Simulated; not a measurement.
# Si4Ge3 (R-3) at 2 levels of theory

One geometry, relaxed with PBE; plane waves with PAW potentials, scalar-relativistic. No spin polarisation. Gaps are the least over mesh and band path; pressure is positive in compression.

```
Si Ge
1.0
     5.22024    3.01391    3.22449
    -5.22024    3.01391    3.22449
     0.00000   -6.02782    3.22449
Si Ge
8 6
Direct
  0.15358 0.01881 0.44062
  0.84642 0.98119 0.55938
  0.44062 0.15358 0.01881
  0.55938 0.84642 0.98119
  0.01881 0.44062 0.15358
  0.98119 0.55938 0.84642
  0.87673 0.87673 0.87673
  0.12327 0.12327 0.12327
  0.73813 0.30271 0.59507
  0.26187 0.69729 0.40493
  0.40493 0.26187 0.69729
  0.59507 0.73813 0.30271
  0.69729 0.40493 0.26187
  0.30271 0.59507 0.73813
```

```
level  cutoff (eV)  k mesh  gap (eV)  pressure (GPa)
  PBE          420   6×6×6      0.71             0.0
```

What comes out on the same cell with r2SCAN?

| level | cutoff (eV) | k mesh | gap (eV) | pressure (GPa) |
| --- | --- | --- | --- | --- |
| r2SCAN | 500 | 6×6×6 | 0.90 | -2.1 |

It was reached by relaxing an invented guess, and it needn't be the stable form of this composition.

Time and hardware: 4 of the runs behind this (inputs of 14 atoms) took 40 s to 8.6 min of wall time each, on one thread of Intel Xeon Platinum 8259CL (Skylake/Cascade Lake). The hosts were shared, and the program was a development build.
